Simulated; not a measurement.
**Ru: what the functional changes**

Aim: hold the geometry of Ru and change the functional (LDA, PBEsol, r²SCAN), with LAPW and PAW, to see how pressure and electronic structure move.

Program: an electronic-structure code. Level of theory: DFT, scalar-relativistic, functionals as named in each step. These are calculated values, not measurements.

1 further run of the same task is left out (set aside as unsound or not needed).

### Step 1. The system as given

It takes space group P6_3/mmc (No. 194, hexagonal). Conventional cell: a = 2.723 Å, b = 2.723 Å, c = 4.288 Å, α = 90.00°, β = 90.00°, γ = 120.00°. Around Ru (site symmetry -6m2) lie 12 Ru at 2.66 to 2.72 Å.

As a file:

```cif
data_structure
_symmetry_space_group_name_H-M 'P 1'
_symmetry_Int_Tables_number 1
_cell_length_a 2.7226
_cell_length_b 2.7226
_cell_length_c 4.2885
_cell_angle_alpha 90.000
_cell_angle_beta 90.000
_cell_angle_gamma 120.000
_cell_volume 27.53
loop_
_atom_site_label
_atom_site_type_symbol
_atom_site_fract_x
_atom_site_fract_y
_atom_site_fract_z
_atom_site_occupancy
Ru1 Ru 0.33333 0.66667 0.25000 1
Ru2 Ru 0.66667 0.33333 0.75000 1
```

Atoms are numbered in the order of the input: Ru1, Ru2.

### Step 2. LDA, LAPW

input.yaml

```yaml
crystal:
  lattice:
    - [2.7226196171, 0.0, 0.0]
    - [-1.3613098085, 2.3578577533, 0.0]
    - [0.0, 0.0, 4.288497568]
  atoms:
    - { symbol: Ru, position: [0.3333333333, 0.6666666667, 0.25] }
    - { symbol: Ru, position: [0.6666666667, 0.3333333333, 0.75] }
kpoints:
  mp_grid: { grid: [16, 16, 9] }
  band_path:
    path:
      - [0.0, 0.0, 0.0]
      - [0.5, 0.0, 0.0]
      - [0.3333333333, 0.3333333333, 0.0]
      - [0.0, 0.0, 0.0]
      - [0.0, 0.0, 0.5]
      - [0.5, 0.0, 0.5]
      - [0.3333333333, 0.3333333333, 0.5]
      - [0.0, 0.0, 0.5]
      - [0.5, 0.0, 0.5]
    npoints: 5
scf:
  occupations: { method: fermi_dirac, width: 0.05 }
hamiltonian:
  xc: lda
  pseudopotentials: { kind: all_electron, lapw: { basis_error: 0.0005 } }
output:
  forces: true
  stress: true
  eigenvalues: true
```

Started as:

```console
dft run input.yaml --threads 1 --pin off --max-ram 2048MiB --backend cpu --events-out ev --progress --plain --runs-dir out
```

Standard output, cut to the lines that bear on the results:

```text
LAPW: plane waves up to 8.855 Å⁻¹, error target 5.0e-4 eV per atom; small_component_spin mean_spin; Ru in spheres of 1.329 Å, 32 of its electrons in bands, Dirac shells []
[...]
Pseudopotentials: kind: all_electron
Pseudopotential: Ru, LAPW, valence charge 32, Koelling and Harmon's equation, gaussian nucleus
Functional definition: SPW92
[...]
Crystal: 2 atoms, lattice volume = 27.530 Å³
Basis set: ecut = 298.76022746275476 eV, 313 PW (Γ), exchange–correlation at level 2
Bands: 39, of which v1, the nominal top of the filled ones, is band 32 counted from 1 (31 counted from 0)
Symmetry: 24 space group operations
Space group: P63/mmc (ITA 194), of the structure as read, at distance tolerance 3.0e-5 Å
k-points: 150 of 2304
[...]
SCF iter   1: F=—  HF=-246351.204814 eV  |F-HF|=—  |Δ(HF+E_count)|=         —  Δρ=4.93e-2  dr2=3.31e-1  ethr=5.16e-4  ⟨swp⟩=2.6  Hψ=35924  notcnv=0
[...]
SCF iter   8: F=-246349.806591 eV  HF=-246349.806591 eV  |F-HF|=1.37e-8  |Δ(HF+E_count)|=   3.42e-7  Δρ=1.01e-5  dr2=2.84e-8  ethr=5.97e-10  ⟨swp⟩=2.1  Hψ=17035  notcnv=0
[...]
NSCF: frozen V_eff on 41 k-points
SCF converged after 8 iterations
Free energy (F): -246349.806591 eV
[...]
E sigma→0 (E₀):  -246349.800865 eV
Entropy (-TS):   -0.011452 eV (-5.726 meV/atom)
Fermi energy:    25.051451 eV
[...]
--- Forces (eV/Å), atoms counted from 1 ---
  atom   1  Ru     0.00000000     0.00000000     0.00000000
  atom   2  Ru    -0.00000000    -0.00000000    -0.00000000
[...]
--- Stress (GPa, compression-positive) ---
      -16.067795      -0.000000      -0.000000
       -0.000000     -16.067795      -0.000000
       -0.000000      -0.000000     -16.937150
  P = ⅓ Tr σ = -16.3576 GPa (-163.576 kbar)
--- Band table (eV; the first three rows and the last of 150) ---
[...]
```

It took 57 s on 1 thread of Arm Neoverse V1, shared host; peak memory 0.6 GiB.

This run gives: pressure -16.36 GPa; no gap.

### Step 3. LDA, PAW

input.yaml, as its differences from that of step 2:

```diff
@@ -26,3 +26,3 @@
   xc: lda
-  pseudopotentials: { kind: all_electron, lapw: { basis_error: 0.0005 } }
+  pseudopotentials: { kind: paw }
 output:
@@ -31 +31,6 @@
   eigenvalues: true
+  efg: { contact_densities: true }
+  write_density: true
+  write_potential: true
+  elf: true
+  volumetric_format: npy
```

Started as:

```console
dft run input.yaml --threads 1 --pin off --max-ram 2048MiB --backend cpu --events-out ev --progress --plain --runs-dir out
```

Standard output, cut to the lines that bear on the results:

```text
Ru: output.efg is read without spin–orbit coupling, which moves field gradients at and beside such atoms by some per cent and up to a factor of two; PAW files take it under magnetization.noncollinear and magnetization.spin_orbit
[...]
Pseudopotentials: kind: paw
Pseudopotential: Ru, paw, valence charge 16, recommended cutoff 420 eV (normal)
Functional definition: SPW92
[...]
Crystal: 2 atoms, lattice volume = 27.530 Å³
Basis set: ecut = 420 eV, 537 PW (Γ)
Bands: 20, of which v1, the nominal top of the filled ones, is band 16 counted from 1 (15 counted from 0)
Symmetry: 24 space group operations
Space group: P63/mmc (ITA 194), of the structure as read, at distance tolerance 3.0e-5 Å
k-points: 150 of 2304
[...]
SCF iter   1: F=—  HF=-11516.527774 eV  |F-HF|=—  |Δ(HF+E_count)|=         —  Δρ=1.01e-2  dr2=1.33e-2  ethr=1.77e-3  ⟨swp⟩=5.0  Hψ=11815  notcnv=0
[...]
  atom   2  Ru    -0.00000000    -0.00000000    -0.00000000
[...]
--- Stress (GPa, compression-positive) ---
      -16.170670      -0.000000      -0.000000
        0.000000     -16.170670      -0.000000
       -0.000000      -0.000000     -17.042068
  P = ⅓ Tr σ = -16.4611 GPa (-164.611 kbar)
--- PAW observables at the nuclei: V_zz in 10²¹ V/m², potentials from the cell's mean, atoms counted from 1 ---
  atom   1  Ru V_zz =    -1.372090   η = 0.0000   by run symmetry: allowed
            electrostatic potential = -6804.956506 V   contact ρ = 716487.994017 e/Å³
  atom   2  Ru V_zz =    -1.372090   η = 0.0000   by run symmetry: allowed
            electrostatic potential = -6804.956506 V   contact ρ = 716487.994017 e/Å³
--- Band table (eV; the first three rows and the last of 150) ---
  k-point 0: bands = ["-50.1550", "-49.9553", "-20.6811", "-19.7805", "-19.7805", "-19.6118", "-19.6118", "-19.5655", "14.8500", "16.6813", "20.2502", "20.2502", "20.4685", "20.9303", "20.9303", "21.4128", "21.4128", "23.9853", "23.9853", "24.1324"]
[...]
```

Wall time 6.2 s (1 thread of Arm Neoverse V1, shared host); peak memory 0.37 GiB.

This run gives: pressure -16.46 GPa; no gap; Vzz Ru1 -1.37 (η = 0.00) (10²¹ V/m²).

### Step 4. PBEsol, LAPW

input.yaml, as its differences from that of step 3:

```diff
@@ -25,4 +25,4 @@
 hamiltonian:
-  xc: lda
-  pseudopotentials: { kind: paw }
+  xc: pbesol
+  pseudopotentials: { kind: all_electron, lapw: { basis_error: 0.0005 } }
 output:
@@ -31,6 +31 @@
   eigenvalues: true
-  efg: { contact_densities: true }
-  write_density: true
-  write_potential: true
-  elf: true
-  volumetric_format: npy
```

Started as:

```console
dft run input.yaml --threads 1 --pin off --max-ram 2048MiB --backend cpu --events-out ev --progress --plain --runs-dir out
```

Standard output, cut to the lines that bear on the results:

```text
LAPW: plane waves up to 8.862 Å⁻¹, error target 5.0e-4 eV per atom; small_component_spin mean_spin; Ru in spheres of 1.329 Å, 32 of its electrons in bands, Dirac shells []
[...]
Pseudopotentials: kind: all_electron
Pseudopotential: Ru, LAPW, valence charge 32, Koelling and Harmon's equation, gaussian nucleus
Functional definition: PBEsol
[...]
Crystal: 2 atoms, lattice volume = 27.530 Å³
Basis set: ecut = 299.1862314718372 eV, 313 PW (Γ), exchange–correlation at level 2
Bands: 39, of which v1, the nominal top of the filled ones, is band 32 counted from 1 (31 counted from 0)
Symmetry: 24 space group operations
Space group: P63/mmc (ITA 194), of the structure as read, at distance tolerance 3.0e-5 Å
k-points: 150 of 2304
[...]
SCF iter   1: F=—  HF=-246467.408235 eV  |F-HF|=—  |Δ(HF+E_count)|=         —  Δρ=5.09e-2  dr2=3.56e-1  ethr=5.54e-4  ⟨swp⟩=2.6  Hψ=35877  notcnv=0
[...]
SCF iter   8: F=-246466.017093 eV  HF=-246466.017093 eV  |F-HF|=1.55e-8  |Δ(HF+E_count)|=   3.69e-7  Δρ=1.03e-5  dr2=3.10e-8  ethr=6.24e-10  ⟨swp⟩=2.0  Hψ=17025  notcnv=0
[...]
NSCF: frozen V_eff on 41 k-points
SCF converged after 8 iterations
Free energy (F): -246466.017093 eV
[...]
E sigma→0 (E₀):  -246466.011440 eV
Entropy (-TS):   -0.011307 eV (-5.654 meV/atom)
Fermi energy:    25.207612 eV
[...]
--- Forces (eV/Å), atoms counted from 1 ---
  atom   1  Ru    -0.00000000     0.00000000     0.00000000
  atom   2  Ru     0.00000000    -0.00000000    -0.00000000
[...]
--- Stress (GPa, compression-positive) ---
      -10.456585      -0.000000      -0.000000
       -0.000000     -10.456585      -0.000000
       -0.000000      -0.000000     -10.865093
  P = ⅓ Tr σ = -10.5928 GPa (-105.928 kbar)
--- Band table (eV; the first three rows and the last of 150) ---
[...]
```

Wall time 57 s (1 thread of Arm Neoverse V1, shared host); peak memory 0.61 GiB.

Result: pressure -10.59 GPa; no gap.

### Step 5. PBEsol, PAW

input.yaml, as its differences from that of step 4:

```diff
@@ -26,3 +26,3 @@
   xc: pbesol
-  pseudopotentials: { kind: all_electron, lapw: { basis_error: 0.0005 } }
+  pseudopotentials: { kind: paw }
 output:
@@ -31 +31,6 @@
   eigenvalues: true
+  efg: { contact_densities: true }
+  write_density: true
+  write_potential: true
+  elf: true
+  volumetric_format: npy
```

Started as:

```console
dft run input.yaml --threads 1 --pin off --max-ram 2048MiB --backend cpu --events-out ev --progress --plain --runs-dir out
```

Standard output, cut to the lines that bear on the results:

```text
Ru: output.efg is read without spin–orbit coupling, which moves field gradients at and beside such atoms by some per cent and up to a factor of two; PAW files take it under magnetization.noncollinear and magnetization.spin_orbit
[...]
Pseudopotentials: kind: paw
Pseudopotential: Ru, paw, valence charge 16, recommended cutoff 420 eV (normal)
Functional definition: PBEsol
[...]
Crystal: 2 atoms, lattice volume = 27.530 Å³
Basis set: ecut = 420 eV, 537 PW (Γ), exchange–correlation on 40×40×60 points (8 copies of the dense FFT grid, shifted against one another)
Bands: 20, of which v1, the nominal top of the filled ones, is band 16 counted from 1 (15 counted from 0)
Symmetry: 24 space group operations
Space group: P63/mmc (ITA 194), of the structure as read, at distance tolerance 3.0e-5 Å
k-points: 150 of 2304
[...]
  atom   2  Ru    -0.00000000    -0.00000000    -0.00000000
[...]
--- Stress (GPa, compression-positive) ---
      -10.438028       0.000000      -0.000000
        0.000000     -10.438028      -0.000000
       -0.000000      -0.000000     -10.829126
  P = ⅓ Tr σ = -10.5684 GPa (-105.684 kbar)
--- PAW observables at the nuclei: V_zz in 10²¹ V/m², potentials from the cell's mean, atoms counted from 1 ---
  atom   1  Ru V_zz =    -1.341017   η = 0.0000   by run symmetry: allowed
            electrostatic potential = -6804.817330 V   contact ρ = 718382.386813 e/Å³
  atom   2  Ru V_zz =    -1.341017   η = 0.0000   by run symmetry: allowed
            electrostatic potential = -6804.817330 V   contact ρ = 718382.386813 e/Å³
--- Band table (eV; the first three rows and the last of 150) ---
  k-point 0: bands = ["-50.0606", "-49.8620", "-20.5515", "-19.6536", "-19.6536", "-19.4854", "-19.4854", "-19.4381", "15.0040", "16.8432", "20.4197", "20.4197", "20.6402", "21.1009", "21.1009", "21.5824", "21.5824", "24.1504", "24.1504", "24.2544"]
[...]
```

Run time: 6.4 s. Hardware: 1 thread of Arm Neoverse V1, shared host; peak memory 0.37 GiB.

Read from it: pressure -10.57 GPa; no gap; Vzz Ru1 -1.34 (η = 0.00) (10²¹ V/m²).

### Step 6. r²SCAN, LAPW

input.yaml, as its differences from that of step 5:

```diff
@@ -25,4 +25,4 @@
 hamiltonian:
-  xc: pbesol
-  pseudopotentials: { kind: paw }
+  xc: r2scan
+  pseudopotentials: { kind: all_electron, lapw: { basis_error: 0.0005 } }
 output:
@@ -31,6 +31 @@
   eigenvalues: true
-  efg: { contact_densities: true }
-  write_density: true
-  write_potential: true
-  elf: true
-  volumetric_format: npy
```

Started as:

```console
dft run input.yaml --threads 1 --pin off --max-ram 2048MiB --backend cpu --events-out ev --progress --plain --runs-dir out
```

Standard output, cut to the lines that bear on the results:

```text
LAPW: plane waves up to 8.863 Å⁻¹, error target 5.0e-4 eV per atom; small_component_spin mean_spin; Ru in spheres of 1.329 Å, 32 of its electrons in bands, Dirac shells []
[...]
Pseudopotentials: kind: all_electron
Pseudopotential: Ru, LAPW, valence charge 32, Koelling and Harmon's equation, gaussian nucleus
Functional definition: r2SCAN
[...]
Crystal: 2 atoms, lattice volume = 27.530 Å³
Basis set: ecut = 299.3175619245772 eV, 313 PW (Γ), exchange–correlation at level 3
Bands: 39, of which v1, the nominal top of the filled ones, is band 32 counted from 1 (31 counted from 0)
Symmetry: 24 space group operations
Space group: P63/mmc (ITA 194), of the structure as read, at distance tolerance 3.0e-5 Å
k-points: 150 of 2304
[...]
SCF iter   1: F=—  HF=-246626.828722 eV  |F-HF|=—  |Δ(HF+E_count)|=         —  Δρ=4.45e-2  dr2=2.73e-1  dr2_τ=1.39e0  ethr=4.25e-4  ⟨swp⟩=2.6  Hψ=36104  notcnv=0
[...]
the basis was enlarged: its passes take 6.5 MiB over the memory plan, 1 of 1 planned eigensolver slots
[...]
SCF iter   8: F=-246625.906796 eV  HF=-246625.906796 eV  |F-HF|=2.68e-8  |Δ(HF+E_count)|=   6.00e-7  Δρ=1.94e-5  dr2=8.43e-8  dr2_τ=3.53e-9  ethr=1.75e-9  ⟨swp⟩=3.0  Hψ=17829  notcnv=0
[...]
NSCF: frozen V_eff on 41 k-points
SCF converged after 8 iterations
Free energy (F): -246625.906796 eV
[...]
E sigma→0 (E₀):  -246625.901373 eV
Entropy (-TS):   -0.010846 eV (-5.423 meV/atom)
Fermi energy:    25.212869 eV
[...]
--- Forces (eV/Å), atoms counted from 1 ---
  atom   1  Ru     0.00000000     0.00000000     0.00000000
  atom   2  Ru     0.00000000    -0.00000000    -0.00000000
[...]
--- Stress (GPa, compression-positive) ---
       -6.172270      -0.000000      -0.000000
       -0.000000      -6.172270      -0.000000
       -0.000000      -0.000000      -6.960896
  P = ⅓ Tr σ = -6.4351 GPa (-64.351 kbar)
--- Band table (eV; the first three rows and the last of 150) ---
[...]
```

Run time: 64 s. Hardware: 1 thread of Arm Neoverse V1, shared host; peak memory 0.7 GiB.

This run gives: pressure -6.44 GPa; no gap.

### Step 7. r²SCAN, PAW

input.yaml, as its differences from that of step 6:

```diff
@@ -26,3 +26,3 @@
   xc: r2scan
-  pseudopotentials: { kind: all_electron, lapw: { basis_error: 0.0005 } }
+  pseudopotentials: { kind: paw }
 output:
@@ -31 +31,2 @@
   eigenvalues: true
+  efg: { contact_densities: true }
```

Started as:

```console
dft run input.yaml --threads 1 --pin off --max-ram 2048MiB --backend cpu --events-out ev --progress --plain --runs-dir out
```

Standard output, cut to the lines that bear on the results:

```text
Ru: output.efg is read without spin–orbit coupling, which moves field gradients at and beside such atoms by some per cent and up to a factor of two; PAW files take it under magnetization.noncollinear and magnetization.spin_orbit
[...]
Pseudopotentials: kind: paw
Pseudopotential: Ru, paw, valence charge 16, recommended cutoff 500 eV (meta_gga)
Functional definition: r2SCAN
[...]
Crystal: 2 atoms, lattice volume = 27.530 Å³
Basis set: ecut = 500 eV, 687 PW (Γ), exchange–correlation on 80×80×128 points (64 copies of the dense FFT grid, shifted against one another)
Bands: 20, of which v1, the nominal top of the filled ones, is band 16 counted from 1 (15 counted from 0)
Symmetry: 24 space group operations
Space group: P63/mmc (ITA 194), of the structure as read, at distance tolerance 3.0e-5 Å
k-points: 150 of 2304
[...]
  atom   2  Ru    -0.00000000    -0.00000000    -0.00000000
[...]
--- Stress (GPa, compression-positive) ---
       -6.246944      -0.000000      -0.000000
       -0.000000      -6.246944      -0.000000
       -0.000000      -0.000000      -7.037957
  P = ⅓ Tr σ = -6.5106 GPa (-65.106 kbar)
--- PAW observables at the nuclei: V_zz in 10²¹ V/m², potentials from the cell's mean, atoms counted from 1 ---
  atom   1  Ru V_zz =    -1.185668   η = 0.0000   by run symmetry: allowed
            electrostatic potential = -6804.541895 V   contact ρ = 718999.237310 e/Å³
  atom   2  Ru V_zz =    -1.185668   η = 0.0000   by run symmetry: allowed
            electrostatic potential = -6804.541895 V   contact ρ = 718999.237310 e/Å³
--- Band table (eV; the first three rows and the last of 150) ---
  k-point 0: bands = ["-52.3182", "-52.1031", "-22.0307", "-21.0772", "-21.0772", "-20.8985", "-20.8985", "-20.8457", "14.7520", "16.6272", "20.3463", "20.3463", "20.5736", "21.0414", "21.0414", "21.5238", "21.5238", "24.1968", "24.1968", "24.3849"]
[...]
```

Run time: 13 s. Hardware: 1 thread of Arm Neoverse V1, shared host; peak memory 0.41 GiB.

Read from it: pressure -6.51 GPa; no gap; Vzz Ru1 -1.19 (η = 0.00) (10²¹ V/m²).

### Step 8. Comparison

```
         run  pressure (GPa)  Vzz Ru1 (10²¹ V/m²)  SCF cycles, all passes   time
   LDA, LAPW          -16.36                    –                       8   57 s
    LDA, PAW          -16.46                -1.37                       6  6.2 s
PBEsol, LAPW          -10.59                    –                       8   57 s
 PBEsol, PAW          -10.57                -1.34                       6  6.4 s
r²SCAN, LAPW           -6.44                    –                       8   64 s
 r²SCAN, PAW           -6.51                -1.19                       6   13 s
```

### Step 9. Results

| quantity | value |
| --- | --- |
| pressure, LDA (LAPW) | -16.36 GPa |
| pressure, PBEsol (LAPW) | -10.59 GPa |
| pressure, r²SCAN (LAPW) | -6.44 GPa |

**Reading.** LAPW pressures run LDA (-16.4 GPa) < PBEsol (-10.6 GPa) < r²SCAN (-6.4 GPa); a lower pressure means a smaller equilibrium volume. Over the pairs set side by side here (LDA, PBEsol, r²SCAN), PAW stays within 0.10 GPa of LAPW.
